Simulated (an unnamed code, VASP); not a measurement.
One calculation of InGa3N4, two programs

```
CELL_PARAMETERS angstrom
-3.26035 0.00000 0.00000
0.00000 0.00566 -5.32162
0.00000 -5.68563 0.00604
ATOMIC_POSITIONS crystal
In 0.50000 0.99979 0.16447
Ga 0.00000 0.00300 0.66649
Ga 0.00000 0.49884 0.33969
Ga 0.50000 0.50082 0.82746
N 0.50000 0.59592 0.16486
N 0.00000 0.63095 0.66791
N 0.00000 0.13799 0.35638
N 0.50000 0.13269 0.81274
```

Alike in both runs: functional PBEsol; k mesh 8 × 6 × 6; occupations gaussian, width 0.02 eV; no spin polarisation.

The unnamed code relaxed the structure, and its values are those at the end. VASP's run is a single point on that final structure, the one shown.

|  | VASP | unnamed code |
| --- | --- | --- |
| version | VASP 6.6.1 | unnamed code |
| potentials or method | VASP PAW PBE potentials, release 64 (In_d, Ga_d, N) | scalar-relativistic, plane waves, PAW |
| plane-wave cutoff (eV) | 520 | 420 |
| valence electrons in the cell | 72 | 72 |

VASP gave:

* gap on the k mesh at the Fermi level (eV): 0.96
* least direct gap on the mesh (eV): 0.96
* pressure (GPa): 0.0
* rms of the force components (eV/Å): 0.011

Which values does the unnamed code return?

gap on the k mesh at the Fermi level (eV): 0.95; least direct gap on the mesh (eV): 0.95; pressure (GPa): 0.0; rms of the force components (eV/Å): 0.001.

Caveats: the PAW data sets were made with another functional, which shifts forces and pressure a little (VASP); spin-orbit coupling is left out, which moves the levels of the heavy elements. PBEsol gaps usually lie below the measured ones, often by a third to a half.

Run times:

- unnamed code: 97 s of wall time on 2 threads of an Arm Neoverse V1, started by `dft run input.yaml --threads 2 --pin off --max-ram 5120MiB --backend cpu --events-out ev --progress --plain --runs-dir out`.

Each time is that of a single run on a host shared with other jobs, which can slow it. The unnamed code's time covers its whole relaxation, of 4 steps. The unnamed code was a development build. These times show the scale of the cost.
